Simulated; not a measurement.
Theory: DFT PBE, scalar-relativistic, plane waves, PAW. Settings: cutoff 420 eV, Γ-centred meshes spaced at most about 0.3 Å⁻¹, and about 0.25 Å⁻¹ or finer for metals (2π included), Gaussian smearing. No spin polarisation.

Each guess is relaxed in cell and atoms at zero pressure, on a coarse mesh first where it starts far from rest and then on a converged one. The steps can't lower the symmetry of the start, but it can rise. Energies are static (0 K, no zero-point motion).

Two unrelaxed guesses for MgCd3Se4:

A.

```yaml
crystal:
  lattice:
    - [5.86766, 0.00000, 0.00000]
    - [0.00000, 5.86766, 0.00000]
    - [0.00000, 0.00000, 5.86766]
  atoms:
    - { symbol: Mg, position: [0.00000, 0.00000, 0.00000] }
    - { symbol: Cd, position: [0.00000, 0.50000, 0.50000] }
    - { symbol: Cd, position: [0.50000, 0.00000, 0.50000] }
    - { symbol: Cd, position: [0.50000, 0.50000, 0.00000] }
    - { symbol: Se, position: [0.75000, 0.75000, 0.25000] }
    - { symbol: Se, position: [0.75000, 0.25000, 0.75000] }
    - { symbol: Se, position: [0.25000, 0.75000, 0.75000] }
    - { symbol: Se, position: [0.25000, 0.25000, 0.25000] }
```

B.

```yaml
crystal:
  lattice:
    - [-2.93383, 2.93383, 5.86766]
    - [2.93383, -2.93383, 5.86766]
    - [2.93383, 2.93383, -5.86766]
  atoms:
    - { symbol: Mg, position: [0.00000, 0.00000, 0.00000] }
    - { symbol: Cd, position: [0.75000, 0.25000, 0.50000] }
    - { symbol: Cd, position: [0.25000, 0.75000, 0.50000] }
    - { symbol: Cd, position: [0.50000, 0.50000, 0.00000] }
    - { symbol: Se, position: [0.50000, 0.00000, 0.50000] }
    - { symbol: Se, position: [0.00000, 0.50000, 0.50000] }
    - { symbol: Se, position: [0.25000, 0.25000, 0.00000] }
    - { symbol: Se, position: [0.75000, 0.75000, 0.00000] }
```

Question: Where do they end, and which end is lower?

Answer: A ends lower, by 124 meV/atom. A: P-43m at 25.3 Å³/atom → P-43m at 29.0 Å³/atom; B: I4/mmm at 25.3 Å³/atom → I4/mmm at 23.0 Å³/atom. Counting Se atoms around Cd and Mg (those within 1.25 times the shortest such distance or 1.15 times the sum of covalent radii, 1.27 where that leaves under three), the end of A has Mg 4, Cd 4 and the end of B has Mg 6, Cd 6. End of A. Conventional cell: a = 6.143 Å. Around Mg lie 4 Se at 2.60 Å; Cd is surrounded by 4 Se at 2.68 Å; around Se lie 1 Mg at 2.60 Å and 3 Cd at 2.68 Å. End of B. Conventional cell: a = 5.684 Å, c = 11.406 Å. Mg has 6 Se at 2.78–2.84 Å; Cd on a site of symmetry -4m2 is surrounded by 6 Se at 2.84–2.85 Å; around Se on a site of symmetry mmm lie 2 Mg at 2.84 Å and 4 Cd at 2.84–2.85 Å; 2 more sites not described.

Cells without such a test can be saddle points. Shaken at random and relaxed again, the end of A came back. Neither end is the lowest form computed: that has Mg and Cd ordered on zinc blende sites, space group P-4m2 (No. 115) and lies 0 meV/atom below the better end. Some structure types and database cells were kept out of the candidates from the start, so a known form may be missing.
